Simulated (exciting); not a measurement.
**Core excitons at the F K edge of PbF2 (Fluorocronite)**

How far do the exchange and direct terms reshape the F K edge of PbF2 (Fluorocronite)?

Method: X-ray absorption, core-level Bethe-Salpeter equation, exchange and statically screened direct term, Tamm-Dancoff, all-electron LAPW+lo PBEsol, in exciting sodium.

The database entry behind the starting cell differs from later determinations by our own check (0.1 to 0.3 % short, probably kX units), so it need not match the best structure at ambient conditions.

### Step 1. Set-up

It takes space group Fm-3m (No. 225, cubic). The conventional cell has a = 5.927 Å, b = 5.927 Å, c = 5.927 Å, α = 90.00°, β = 90.00°, γ = 90.00°. Nearest to Pb lie 8 F at 2.57 Å. Nearest to F lie 4 Pb at 2.57 Å. Farther neighbours and most contacts between anions are not listed.

Coordinates:

```cif
data_structure
_symmetry_space_group_name_H-M 'P 1'
_symmetry_Int_Tables_number 1
_cell_length_a 4.1912
_cell_length_b 4.1912
_cell_length_c 4.1912
_cell_angle_alpha 60.000
_cell_angle_beta 60.000
_cell_angle_gamma 60.000
_cell_volume 52.06
loop_
_atom_site_label
_atom_site_type_symbol
_atom_site_fract_x
_atom_site_fract_y
_atom_site_fract_z
_atom_site_occupancy
Pb1 Pb 0.00000 0.00000 0.00000 1
F2 F 0.75000 0.75000 0.75000 1
F3 F 0.25000 0.25000 0.25000 1
```

Differences between curves are given as r.m.s. difference over r.m.s. height.

### Step 2. The self-consistent potential

The species files are the program's own, with muffin-tin radii set in the input.

Contents of input.xml:

```
<input>
  <title>PbF2</title>
  <structure speciespath="." autormt="false" epslat="1.0e-5">
    <crystal>
      <basevect>0.0000000000 5.6005057255 5.6005057255</basevect>
      <basevect>5.6005057255 0.0000000000 5.6005057255</basevect>
      <basevect>5.6005057255 5.6005057255 0.0000000000</basevect>
    </crystal>
    <species speciesfile="Pb.xml" rmt="2.300">
      <atom coord="0.0000000000 0.0000000000 0.0000000000"/>
    </species>
    <species speciesfile="F.xml" rmt="2.300">
      <atom coord="0.7500000000 0.7500000000 0.7500000000"/>
      <atom coord="0.2500000000 0.2500000000 0.2500000000"/>
    </species>
  </structure>
  <groundstate do="fromscratch" xctype="GGA_PBE_SOL" ngridk="4 4 4" rgkmax="7" gmaxvr="14" nempty="8" swidth="0.001" maxscl="100" epsengy="1e-5"/>
</input>
```

Run with:

```sh
$ OMP_NUM_THREADS=1 mpirun -n 2 exciting
```

Log:

```text
EXCITING SODIUM started
********************************************************************************
* Ground-state run starting from atomic densities                              *
********************************************************************************
+ Starting initialization                                                      +
 Lattice vectors (cartesian) :
      0.0000000000      5.6005057255      5.6005057255
      5.6005057255      0.0000000000      5.6005057255
      5.6005057255      5.6005057255      0.0000000000
 Reciprocal lattice vectors (cartesian) :
     -0.5609480300      0.5609480300      0.5609480300
      0.5609480300     -0.5609480300      0.5609480300
      0.5609480300      0.5609480300     -0.5609480300
 Unit cell volume                           :     351.3271659038
 Brillouin zone volume                      :       0.7060376695
 Species :    1 (Pb)
     parameters loaded from                 :    Pb.xml
     name                                   :    lead
     nuclear charge                         :     -82.00000000
     electronic charge                      :      82.00000000
     atomic mass                            :  377702.49410000
     muffin-tin radius                      :       2.30000000
     # of radial points in muffin-tin       :     600
     atomic positions (lattice) :
       1 :   0.00000000  0.00000000  0.00000000
 Species :    2 (F)
     parameters loaded from                 :    F.xml
     name                                   :    fluorine
     nuclear charge                         :      -9.00000000
     electronic charge                      :       9.00000000
     atomic mass                            :   34631.97043000
     muffin-tin radius                      :       2.30000000
     # of radial points in muffin-tin       :     250
     atomic positions (lattice) :
       1 :   0.75000000  0.75000000  0.75000000
       2 :   0.25000000  0.25000000  0.25000000
 Total number of atoms per unit cell        :       3
 Spin treatment                             :    spin-unpolarised
 Number of Bravais lattice symmetries       :      48
 Number of crystal symmetries               :      48
 k-point grid                               :       4    4    4
 Total number of k-points                   :       8
 k-point set is reduced with crystal symmetries
 R^MT_min * |G+k|_max (rgkmax)              :       7.00000000
 Species with R^MT_min                      :       1 (Pb)
 Maximum |G+k| for APW functions            :       3.04347826
 Maximum |G| for potential and density      :      14.00000000
 G-vector grid sizes                        :      36    36    36
 Total number of G-vectors                  :   16361
 Maximum angular momentum used for
     APW functions                          :       8
     computing H and O matrix elements      :       8
     potential and density                  :       8
     inner part of muffin-tin               :       2
 Total nuclear charge                       :    -100.00000000
 Total electronic charge                    :     100.00000000
 Total core charge                          :      72.00000000
 Total valence charge                       :      28.00000000
 Number of empty states                     :       8
 Total number of valence states             :      23
 Maximum Hamiltonian size                   :     200
 Maximum number of plane-waves              :     176
 Total number of local-orbitals             :      24
 Exchange-correlation type                  :      22
     PBEsol, Phys. Rev. Lett. 100, 136406 (2008)
     Generalised gradient approximation (GGA)
 Smearing scheme                            :    Gaussian
 Smearing width                             :       0.00100000
 Using multisecant Broyden potential mixing
+ Ending initialization                                                        +
********************************************************************************
* Groundstate module started                                                   *
********************************************************************************
 Output level for this task is set to normal
+ Self-consistent loop started                                                 +
 Density and potential initialised from atomic data
+ SCF iteration number :    1                                                  +
 Total energy                               :    -21116.44821068
 _______________________________________________________________
 Fermi energy                               :         0.09493839
 Kinetic energy                             :     24567.85196665
 Coulomb energy                             :    -45278.98417327
 Exchange energy                            :      -398.93533950
 Correlation energy                         :        -6.38066456
 DOS at Fermi energy (states/Ha/cell)       :         0.00000000
 Electron charges :
     core                                   :        72.00000000
     core leakage                           :         0.01250344
     valence                                :        28.00000000
     interstitial                           :         2.00208193
     charge in muffin-tin spheres :
                  atom     1    Pb          :        78.78508981
                  atom     2     F          :         9.60641413
                  atom     3     F          :         9.60641413
     total charge in muffin-tins            :        97.99791807
     total charge                           :       100.00000000
 Estimated fundamental gap                  :         0.19967540
        valence-band maximum at    8      0.7500  0.5000  0.2500
     conduction-band minimum at    7      0.5000  0.5000  0.0000
[... further iterations ...]
| Convergence targets achieved. Performing final SCF iteration                 +
 Total energy                               :    -21122.32732558
 _______________________________________________________________
 Fermi energy                               :         0.09897708
 Kinetic energy                             :     24559.63314606
 Coulomb energy                             :    -45277.11790991
 Exchange energy                            :      -398.46260718
 Correlation energy                         :        -6.37995455
 DOS at Fermi energy (states/Ha/cell)       :         0.00000000
 Electron charges :
     core                                   :        72.00000000
     core leakage                           :         0.01226813
     valence                                :        28.00000000
     interstitial                           :         2.28501327
     charge in muffin-tin spheres :
                  atom     1    Pb          :        78.94982898
                  atom     2     F          :         9.38257888
                  atom     3     F          :         9.38257888
     total charge in muffin-tins            :        97.71498673
     total charge                           :       100.00000000
 Estimated fundamental gap                  :         0.15771793
        valence-band maximum at    8      0.7500  0.5000  0.2500
     conduction-band minimum at    7      0.5000  0.5000  0.0000
+ Self-consistent loop stopped                                                 +
 STATE.OUT is written
********************************************************************************
* Groundstate module stopped                                                   *
********************************************************************************
 Total time spent (seconds)                 :        20.54
- CAUTION! Warnings have been written in file WARNING.OUT !                    -
| EXCITING SODIUM stopped                                                      =
```

Wall time 22 s (2 MPI ranks of Arm Neoverse V1, shared host).

The warnings file holds hints only, no warning.

The mesh shows a gap of 4.29 eV. Core levels (Dirac, from the valence top):

| atom | level | energy (eV) |
| --- | --- | --- |
| F | 1s1/2 | -650.4 |

### Step 3. A richer basis for the empty states

Each species file gets more local orbitals, built from u and its energy derivative at 0.15 Ha and u at 0.9 Ha.

input.xml is that of step 2.

Contents of SPECIES.xml, added lines:

```
<lo l="L">  <!-- L = 0, 1, 2, and 3 from Cs on -->
  <wf matchingOrder="0" trialEnergy="0.1500" searchE="false"/>
  <wf matchingOrder="1" trialEnergy="0.1500" searchE="false"/>
  <wf matchingOrder="0" trialEnergy="0.9000" searchE="false"/>
</lo>
```

Run with:

```sh
$ OMP_NUM_THREADS=1 mpirun -n 2 exciting
```

Log:

```text
EXCITING SODIUM started
********************************************************************************
* Ground-state run starting from atomic densities                              *
********************************************************************************
+ Starting initialization                                                      +
[... lattice and species ...]
 Spin treatment                             :    spin-unpolarised
 Number of Bravais lattice symmetries       :      48
[...]
+ Self-consistent loop stopped                                                 +
 STATE.OUT is written
********************************************************************************
* Groundstate module stopped                                                   *
********************************************************************************
 Total time spent (seconds)                 :        22.78
- CAUTION! Warnings have been written in file WARNING.OUT !                    -
| EXCITING SODIUM stopped                                                      =
[key lines of the parts left out:]
Total energy                               :    -21122.32863327
Fermi energy                               :         0.09969313
```

Wall time 24 s (2 MPI ranks).

Against the first ground state the total energy moves by -12 meV an atom and the gap by -0.01 eV.

(Continued in part 2 of 2.)

[Banner, clock and machine lines of the logs are left out without a mark of their own.]

[Logs are printed without paths, hosts, clocks, repeated set-up lines and the standing remarks that a program may print on its own settings, such as how far it seeks lower states.]

[Hosts, paths, dates, database ids (printed as entryN), source tags and the programs' standing remarks are cut or masked in the printed files.]
